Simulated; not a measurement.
## LaTe: Hubbard U by linear response, PBE +U (La: linear-response) (computed with an electronic-structure code, plane waves, PAW)

Command:

```bash
dft run input.yaml --threads 4 --pin off --max-ram 6144MiB --backend cpu --events-out ev --progress --plain --runs-dir out
```

Input file:

```yaml
crystal:
  lattice:
    - [0.0, 3.2110005518, 3.2110005518]
    - [3.2110005518, 0.0, 3.2110005518]
    - [3.2110005518, 3.2110005518, 0.0]
  atoms:
    - { symbol: La, position: [0.5, 0.5, 0.5] }
    - { symbol: Te, position: [0.0, 0.0, 0.0] }
basis:
  ecutwfc: 420
  ecutrho_ratio: 4
kpoints:
  mp_grid: { grid: [8, 8, 8] }
hamiltonian:
  xc: pbe
  hubbard:
    sites: [{ species: La, l: f, u_eff: linear-response }]
    lr: { qmesh: [1, 1, 1] }
scf:
  occupations: { method: gaussian, width: 0.05 }
output:
  forces: true
  stress: true
  eigenvalues: true
  populations: true
  hubbard: { sites: [{ species: La, l: f }] }
  dos: { projected: true, de: 0.02 }
  write_density: true
  write_potential: true
  elf: true
  volumetric_format: npy
```

Task: What does this run give?

Result: Hubbard U for La (atom 1) = 3.35 eV from χ0 = -0.146 and χ = -0.0979 eV⁻¹; gap on the mesh zero (metallic on this mesh); pressure 2.3 GPa.

Output (shortened):

```
La: projections on atomic orbitals take those of the free atom [Kr 4d10] 4f0 5s2 5p6 5d1 6s2, of charge +0.00 (hamiltonian.pseudopotentials.projection_atoms); the dataset's partial waves leave at most 1.9e-5 of an orbital's norm unspanned inside its sphere
Te: projections on atomic orbitals take those of the free atom [Kr] 4d10 5s2 5p4, of charge +0.00 (hamiltonian.pseudopotentials.projection_atoms); the dataset's partial waves leave at most 7.8e-6 of an orbital's norm unspanned inside its sphere
Engine: dft, aarch64-unknown-linux-gnu
davidson cushion auto → on  (block headroom 4 < Hubbard manifold empty extent 7; pin scf.eigensolver.cushion to override)
LR-U cycle 1: input U_eff = [0.000] eV
[…]
LR-U reference ψ shed before the perturbed-orbit SCFs — 0.01 GiB of wavefunction and exchange-operator storage released
LR-U cycle 1: largest |computed − input| of the U and V asked for = 3.3509 eV
LR-U result after 1 cycle(s), on the 1×1×1 q mesh at shift [0, 0, 0]:
[…]
SCF 2 converged in 7 iterations: F = -13232.942703 eV  dr2 = 8.25e-8
SCF converged after 7 iterations
Free energy (F): -13232.942703 eV
Harris-Foulkes:  -13232.942703 eV  (|F-HF|=8.77e-8)
Internal energy: -13232.939893 eV  (E = F + TS)
E sigma→0 (E₀):  -13232.941298 eV
Entropy (-TS):   -0.002810 eV (-1.405 meV/atom)
Fermi energy:    11.745144 eV
--- Forces (eV/Å), atoms counted from 1 ---
  atom   1  La     0.00000000    -0.00000000    -0.00000000
  atom   2  Te    -0.00000000     0.00000000     0.00000000
--- Stress (GPa, compression-positive) ---
        2.329961      -0.000000       0.000000
        0.000000       2.329961      -0.000000
       -0.000000       0.000000       2.329961
  P = ⅓ Tr σ = 2.3300 GPa (23.300 kbar)
--- Löwdin populations: 2 sites ---
  site symbol       q [e]
     0     La     10.9367
     1     Te     16.0023
  spilling = 0.002257 (of n_electrons = 27.000000)
--- Occupation matrices: 1 shell (run DFT+U table (all-electron-ortho-atomic); ε = 1.55e-2) ---
  La0 f_4F: site group Oh (m-3m)
  La0 f_4F -      Tr n = 0.0581  λ = 0.003 0.006 0.006 0.006 0.012 0.012 0.012  [7× z3 0.14 (T1u 0.43) T1u(0.43)]
  Tr n, λ and their labels are of the run-group-symmetrised matrices; stabiliser: 96 of 96 elements of G0×{1,Θ} (closed), max defect 5.4e-17 at τ = 3.3e-3
```

Time: 6.9 s on 4 threads of Arm Neoverse V1, with other jobs on the host, peak memory 0.51 GiB.

Caveats: U wasn't tested against a finer q mesh; a shell that carries U holds about half an electron or less, so its U is sensitive to the projectors and mainly moves empty levels; filled bands differ between k-points; spin–orbit coupling is left out; stress loosely converged; the cell was built on a prototype listed for this compound, which may not be its ambient form.
